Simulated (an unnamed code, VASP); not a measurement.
**Li2O in VASP and in the unnamed code**

```
Li O
1.0
     0.00000    3.01363    3.01363
     3.01363    0.00000    3.01363
     3.01363    3.01363    0.00000
Li O
4 2
Direct
  0.12500 0.62500 0.12500
  0.12500 0.12500 0.62500
  0.62500 0.12500 0.12500
  0.12500 0.12500 0.12500
  0.75000 0.75000 0.75000
  0.50000 0.50000 0.50000
```

Change from the starting cell: species swapped into the HoFe2 type (Fd-3m, No. 227).

Alike in both runs: functional PBE; k mesh 10 × 10 × 10; occupations gaussian, width 0.02 eV; no spin polarisation.

The unnamed code relaxed the structure, and its values are those at the end. VASP's run is a single point on that final structure, the one shown.

```csv
,VASP,unnamed code
version,VASP 6.6.1,unnamed code
potentials or method,"VASP PAW PBE potentials, release 64 (Li_sv, O)","scalar-relativistic, plane waves, PAW"
plane-wave cutoff (eV),520,420
valence electrons in the cell,24,24
```

|  | VASP | unnamed code | unnamed code less VASP |
| --- | --- | --- | --- |
| gap on the k mesh at the Fermi level (eV) | 0.43 | 0.44 | +0.010 |
| least direct gap on the mesh (eV) | 1.22 | 1.22 | -0.003 |

With one functional, cell and mesh, what is left measures potentials, basis and numerics.

Cost of the runs:

- unnamed code: 21 s of wall time on 1 thread of an Arm Neoverse N1, started by `dft run input.yaml --threads 1 --pin off --max-ram 2048MiB --backend cpu --events-out ev --progress --plain --runs-dir out`.

Each time is that of a single run on a shared host, so it is rough. The unnamed code's time covers its whole relaxation, of 4 steps. The unnamed code was a development build.
